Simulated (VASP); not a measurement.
## Mesh, vacuum, cutoff and functional for a few sheets of PtSe2

How far does the level below the vacuum of a few sheets of PtSe2 depend on the numerical settings, and how far on the functional?

Method: PBEsol; plane waves and PAW (Se, Pt), in the first sound run; inputs show where later runs differ, in VASP 6.6.1.

### 1. Set-up

The cell holds 6 atoms: 4 Se and 2 Pt. Its edges and angles: a = 3.724 Å, b = 3.724 Å, c = 22.593 Å, α = 90.0°, β = 90.0°, γ = 120.0°. It derives from PtSe2 (Sudovikovite). A few sheets cut from a layered arrangement of the crystal. Vacuum lies along c.

### 2. The base run

The base run sets the number that all others are held against.

Contents of INCAR:

```
SYSTEM = PtSe2
PREC = Normal
ENCUT = 350
EDIFF = 1E-06
NELM = 120
ISMEAR = 0
SIGMA = 0.05
LREAL = .FALSE.
ALGO = Normal
GGA = PS
NBANDS = 28
LASPH = .TRUE.
LORBIT = 11
LWAVE = .FALSE.
LCHARG = .FALSE.
KPAR = 4
IDIPOL = 3
LDIPOL = .TRUE.
DIPOL = 0.5 0.5 0.5
LVHAR = .TRUE.
LVACPOTAV = .TRUE.
NEDOS = 1500
```

Contents of POSCAR:

```
PtSe2
1.0
    3.7240000000      0.0000000000      0.0000000000
   -1.8620000000      3.2250786040      0.0000000000
    0.0000000000      0.0000000000     22.5930000000
Se Pt
4 2
Direct
    0.3333333330      0.6666666670      0.6680387730
    0.6666666670      0.3333333330      0.5560129240
    0.3333333330      0.6666666670      0.4439870760
    0.6666666670      0.3333333330      0.3319612270
    0.0000000000      0.0000000000      0.6120258490
    0.0000000000      0.0000000000      0.3879741510
```

Contents of KPOINTS:

```
Automatic mesh
0
Gamma
9 9 1
0 0 0
```

Potentials, in the order of the species: Se and Pt (PBE family, release 64).

Command:

```sh
mpirun -np 4 vasp_std
```

The program printed:

```text
[banner, memory and clock lines left out]
running    4 mpi-ranks, on    1 nodes
 distrk:  each k-point on    1 cores,    4 groups
 distr:  one band on    1 cores,    1 groups

 POSCAR found type information on POSCAR SePt
 POSCAR found :  2 types and       6 ions
|                                                                             |
|               ----> ADVICE to this user running VASP <----                  |
|                                                                             |
|     You enforced a specific xc type in the INCAR file but a different       |
|     [... a line on the potential file left out ...]
|     I HOPE YOU KNOW WHAT YOU ARE DOING!                                     |
|                                                                             |

 LDA part: xc-table for (Slater+PW92), standard interpolation
 POSCAR, INCAR and KPOINTS ok, starting setup
 FFT: planning ... GRIDC
 FFT: planning ... GRID_SOFT
 FFT: planning ... GRID
 WAVECAR not read
 entering main loop
       N       E                     dE             d eps       ncg     rms          rms(c)
DAV:   1     0.277209036577E+03    0.27721E+03   -0.14322E+04   672   0.931E+02
DAV:   2    -0.691846724489E+01   -0.28413E+03   -0.27489E+03   936   0.212E+02
DAV:   3    -0.328032169933E+02   -0.25885E+02   -0.25428E+02   812   0.705E+01
DAV:   4    -0.334525053572E+02   -0.64929E+00   -0.64524E+00   876   0.117E+01
DAV:   5    -0.334652682461E+02   -0.12763E-01   -0.12748E-01   848   0.157E+00    0.188E+01
DAV:   6    -0.320616028832E+02    0.14037E+01   -0.99972E+00   752   0.247E+01    0.104E+01
DAV:   7    -0.317747204441E+02    0.28688E+00   -0.29134E+00   728   0.141E+01    0.445E+00
DAV:   8    -0.316598960889E+02    0.11482E+00   -0.24966E-01   740   0.398E+00    0.110E+00
DAV:   9    -0.316502379612E+02    0.96581E-02   -0.66217E-02   764   0.183E+00    0.289E-01
DAV:  10    -0.316506811520E+02   -0.44319E-03   -0.46631E-03   800   0.379E-01    0.261E-01
DAV:  11    -0.316510695449E+02   -0.38839E-03   -0.58278E-04   792   0.170E-01    0.217E-01
DAV:  12    -0.316512012895E+02   -0.13174E-03   -0.17429E-03   712   0.275E-01    0.230E-01
DAV:  13    -0.316509979736E+02    0.20332E-03   -0.17459E-04   716   0.697E-02    0.163E-01
DAV:  14    -0.316508666545E+02    0.13132E-03   -0.18781E-04   740   0.527E-02    0.776E-02
DAV:  15    -0.316508516529E+02    0.15002E-04   -0.20405E-05   856   0.189E-02    0.479E-02
DAV:  16    -0.316508466600E+02    0.49929E-05   -0.42823E-05   724   0.243E-02    0.571E-03
DAV:  17    -0.316508623003E+02   -0.15640E-04   -0.23311E-05   796   0.172E-02    0.224E-02
DAV:  18    -0.316508679413E+02   -0.56410E-05   -0.16861E-06   496   0.734E-03    0.137E-02
DAV:  19    -0.316508726742E+02   -0.47329E-05   -0.94692E-06   784   0.121E-02    0.672E-03
DAV:  20    -0.316508759909E+02   -0.33166E-05   -0.99049E-07   516   0.379E-03    0.206E-03
DAV:  21    -0.316508784183E+02   -0.24274E-05   -0.19635E-07   464   0.172E-03    0.640E-04
DAV:  22    -0.316508812470E+02   -0.28287E-05   -0.13703E-07   480   0.114E-03    0.324E-04
DAV:  23    -0.316508840484E+02   -0.28014E-05   -0.46931E-08   436   0.748E-04    0.291E-04
DAV:  24    -0.316508849830E+02   -0.93465E-06   -0.25780E-08   424   0.637E-04
|                                                                             |
|           W    W    AA    RRRRR   N    N  II  N    N   GGGG   !!!           |
|           W    W   A  A   R    R  NN   N  II  NN   N  G    G  !!!           |
|           W    W  A    A  R    R  N N  N  II  N N  N  G       !!!           |
|           W WW W  AAAAAA  RRRRR   N  N N  II  N  N N  G  GGG   !            |
|           WW  WW  A    A  R   R   N   NN  II  N   NN  G    G                |
|           W    W  A    A  R    R  N    N  II  N    N   GGGG   !!!           |
|                                                                             |
|     Did not find any points to average over, which means that no vacuum     |
|     field-free region was found. Please increase the size of  your cell     |
|     in the dimension of the dipole correction to obtain accurate            |
|     workfunction values.                                                    |
|                                                                             |

   1 F= -.31650885E+02 E0= -.31650885E+02  d E =-.732854E-09
```

Elapsed: 20 s, on 4 MPI ranks of Intel Xeon Platinum 8259CL at 2.50GHz (Skylake/Cascade Lake), shared host; peak memory 0.82 GiB.

Lines that name or quote the potential files are left out of all logs, and their timing lines are given in words.

From OUTCAR (step 2):

```text
ion  position               nearest neighbor table
   1  0.333  0.667  0.668-   5 2.49   5 2.49   5 2.49
   2  0.667  0.333  0.556-   5 2.49   5 2.49   5 2.49
   3  0.333  0.667  0.444-   6 2.49   6 2.49   6 2.49
   4  0.667  0.333  0.332-   6 2.49   6 2.49   6 2.49
   5  0.000  0.000  0.612-   1 2.49   1 2.49   1 2.49   2 2.49   2 2.49   2 2.49
   6  0.000  0.000  0.388-   4 2.49   4 2.49   4 2.49   3 2.49   3 2.49   3 2.49

  LATTYP: Found a hexagonal cell.
 ALAT       =     3.7240000000
 C/A-ratio  =     6.0668635875

 Subroutine GETGRP returns: Found 12 space group operations
 (whereof 12 operations were pure point group operations)

The static configuration has the point symmetry D_3d.

 Found     12 irreducible k-points:

   k-points           NKPTS =     12   k-points in BZ     NKDIM =     12   number of bands    NBANDS=     28

   dimension x,y,z NGX =    18 NGY =   18 NGZ =  108
   dimension x,y,z NGXF=    36 NGYF=   36 NGZF=  216

   ENCUT  =  350.0 eV  25.72 Ry    5.07 a.u.   5.68  5.68 34.46*2*pi/ulx,y,z

   NELECT =      44.0000    total number of electrons

 k-points in reciprocal lattice and weights: Automatic mesh
   0.00000000  0.00000000  0.00000000       0.012
   0.11111111  0.00000000  0.00000000       0.074
   0.22222222 -0.00000000  0.00000000       0.074
   0.33333333  0.00000000  0.00000000       0.074
   0.44444444 -0.00000000  0.00000000       0.074
   0.11111111  0.11111111  0.00000000       0.074
   0.22222222  0.11111111  0.00000000       0.148
   0.33333333  0.11111111  0.00000000       0.148
   0.44444444  0.11111111  0.00000000       0.074
   0.22222222  0.22222222  0.00000000       0.074
   0.33333333  0.22222222  0.00000000       0.148
   0.33333333  0.33333333  0.00000000       0.025

 dipolmoment           0.000000      0.000000      0.000000 electrons x Angstroem

 average (electrostatic) potential at core
       1 -58.6676       2 -58.8190       3 -58.8190       4 -58.6676       5 -74.7303
       6 -74.7303

 E-fermi :   0.2890

 k-point     1 :       0.0000    0.0000    0.0000
  band No.  band energies     occupation
    ...
     18      -1.0573      2.00000
     19      -1.0573      2.00000
     20      -0.8275      2.00000
     21      -0.8275      2.00000
     22      -0.2165      2.00000
     23       2.0142      0.00000
     24       2.0142      0.00000
     25       2.4311      0.00000
     26       2.4311      0.00000
     27       3.9789      0.00000
    ...

 k-point     2 :       0.1111    0.0000    0.0000
  band No.  band energies     occupation
    ...
     18      -1.0877      2.00000
     19      -1.0724      2.00000
     20      -0.9172      2.00000
     21      -0.8256      2.00000
     22       0.0918      2.00000
     23       1.3034      0.00000
     24       1.6090      0.00000
     25       1.7894      0.00000
     26       2.2694      0.00000
     27       4.4265      0.00000
    ...

 k-point     3 :       0.2222   -0.0000    0.0000
  band No.  band energies     occupation
    ...
     18      -1.3345      2.00000
     19      -1.2672      2.00000
     20      -1.0487      2.00000
     21      -1.0483      2.00000
     22      -0.5110      2.00000
     23       0.4862      0.00000
     24       1.3120      0.00000
     25       1.5377      0.00000
     26       2.0891      0.00000
     27       4.6382      0.00000
    ...

  Total        0.8525252      0.8525252      0.9138348     -0.0000000      0.0000000     -0.0000000
  in kB        5.0337765      5.0337765      5.3957818     -0.0000000      0.0000000     -0.0000000
  external PRESSURE =       5.1544449 kB  Pullay stress =       0.0000000 kB

  energy-cutoff  :      350.00
  volume of cell :      271.35
      direct lattice vectors                 reciprocal lattice vectors
     3.724000000  0.000000000  0.000000000     0.268528464  0.155034981  0.000000000
    -1.862000000  3.225078604  0.000000000     0.000000000  0.310069962  0.000000000
     0.000000000  0.000000000 22.593000000     0.000000000  0.000000000  0.044261497

 POSITION                                       TOTAL-FORCE (eV/Angst)
 -----------------------------------------------------------------------------------
     -0.00000      2.15005     15.09300        -0.000000      0.000000      0.313913
      1.86200      1.07503     12.56200         0.000000      0.000000     -0.155273
     -0.00000      2.15005     10.03100        -0.000000      0.000000      0.155273
      1.86200      1.07503      7.50000         0.000000      0.000000     -0.313913
      0.00000      0.00000     13.82750        -0.000000     -0.000000     -0.180334
      0.00000      0.00000      8.76550         0.000000      0.000000      0.180334
 -----------------------------------------------------------------------------------
    total drift:                               -0.000000      0.000000      0.000000

  FREE ENERGIE OF THE ION-ELECTRON SYSTEM (eV)
  ---------------------------------------------------
  free  energy   TOTEN  =       -31.6508849830 eV

  energy  without entropy=      -31.6508849823  energy(sigma->0) =      -31.65088498

 vacuum level on the upper side and lower side of the slab         4.978         4.978

 total charge
# of ion       s       p       d       tot
------------------------------------------
    1        1.478   2.252   0.062   3.792
    2        1.484   2.232   0.070   3.787
    3        1.484   2.232   0.070   3.787
    4        1.478   2.252   0.062   3.792
    5        0.687   0.730   8.025   9.442
    6        0.687   0.730   8.025   9.442
--------------------------------------------------
tot          7.297  10.427  16.316  34.040

[... 3 further parts left out ...]
```

The gap is read on the k-mesh alone, so it is an upper bound where the band edges lie off the mesh. The PAW data sets were made with PBE, which is usual practice but a small mismatch for other functionals.

Numbers from this step:

- electronic cycles: 24
- electrons: 44
- free energy (TOTEN): -31.65 eV
- Fermi energy: 0.289 eV
- labelled metallic, from the levels on this mesh: no
- dipole moment: 0, 0, 0 e·Å
- vacuum levels: 4.978, 4.978 eV
- ionisation potentials of the upper and lower face: 4.886, 4.886 eV
- electron affinities of the upper and lower face: 4.492, 4.492 eV
- highest filled level below the vacuum: 4.886 eV
- gap on the k-mesh: 0.3944 eV
- least direct gap on the k-mesh: 0.8621 eV

Zero at the Fermi level. Planar average of the electrostatic potential against height:

height (Å), planar average of the electrostatic potential (eV) and a bar from the least value:
```
      0.0        4.7 ##############################
      0.5        4.7 ##############################
      1.0        4.7 ##############################
      1.5        4.7 ##############################
      2.0        4.7 ##############################
      2.5        4.7 ##############################
      3.0        4.7 ##############################
      3.5        4.7 ##############################
      4.0        4.7 ##############################
      4.5        4.7 ##############################
      5.0        4.7 ##############################
      5.5        4.6 ##############################
      6.0        4.2 #############################
      6.5        2.5 ##########################
      7.0       -4.6 #############
      7.5       -8.2 #######
      8.0      -10.0 ####
      8.5      -11.4 #
      9.0      -11.6 
      9.5      -10.1 ###
     10.0       -8.3 ######
     10.5       -5.1 ############
     11.0        1.9 #########################
     11.5        2.3 ##########################
     12.0       -3.7 ###############
     12.5       -8.1 #######
     13.0       -9.8 ####
     13.5      -11.1 #
     14.0      -11.9 
     14.5      -10.2 ###
     15.0       -8.4 ######
     15.5       -5.8 ###########
     16.0        1.8 #########################
     16.5        4.0 #############################
     17.0        4.5 ##############################
     17.5        4.7 ##############################
     18.0        4.7 ##############################
     18.5        4.7 ##############################
     19.0        4.7 ##############################
     19.5        4.7 ##############################
     20.0        4.7 ##############################
     20.5        4.7 ##############################
     21.0        4.7 ##############################
     21.5        4.7 ##############################
     22.0        4.7 ##############################
```

Density of states in the PAW spheres, an atom over height of the layer and energy from the Fermi level.

Ten even steps from '_' (0.00 states/eV) to '@' (3.59 states/eV), each cell a mean:
```
....____....
____________
____________
____________
............
............
..::....::..
..--....--..
..--____--..
__--____--__
__@@____@@__
__::____::__
__++____++__
..**....**..
__--____--__
__::____::__
..++....++..
..##....##..
__::....::__
__..____..__
____________
____________
```
Columns: height of the layer (Å) from 7.5 to 15.1 (not evenly spaced); rows upwards: energy from the Fermi level (eV) from -7.9 to 0.5.

Force by atom:

| atom | x (eV/Å) | y (eV/Å) | z (eV/Å) | size |
| --- | --- | --- | --- | --- |
| Se1 | 0.000 | 0.000 | 0.314 | 0.314 |
| Se2 | 0.000 | 0.000 | -0.155 | 0.155 |
| Se3 | 0.000 | 0.000 | 0.155 | 0.155 |
| Se4 | 0.000 | 0.000 | -0.314 | 0.314 |
| Pt5 | 0.000 | 0.000 | -0.180 | 0.180 |
| Pt6 | 0.000 | 0.000 | 0.180 | 0.180 |

The highest filled level lies 4.89 eV below the vacuum at the upper face.

Only the dipole across the slab is computed (IDIPOL = 3); zeros along the plane are no results.

The map of layer states is cut here 0.5 eV above the Fermi level, so it leaves out the states above that.

(Part 1 of 5 ends here.)

[Lines on the potential files, build, host, timing and source positions are cut from VASP's logs without a mark.]

[Logs are printed without paths, hosts, clocks, repeated set-up lines and the standing remarks that a program may print on its own settings, such as how far it seeks lower states.]

[Hosts, paths, dates, database ids (printed as entryN), source tags and the programs' standing remarks are cut or masked in the printed files.]

[In band tables of VASP the shares of atoms and orbitals are scaled to a sum of 1 inside the atoms' spheres.]

[Runs that stopped without an error message from VASP are left out.]
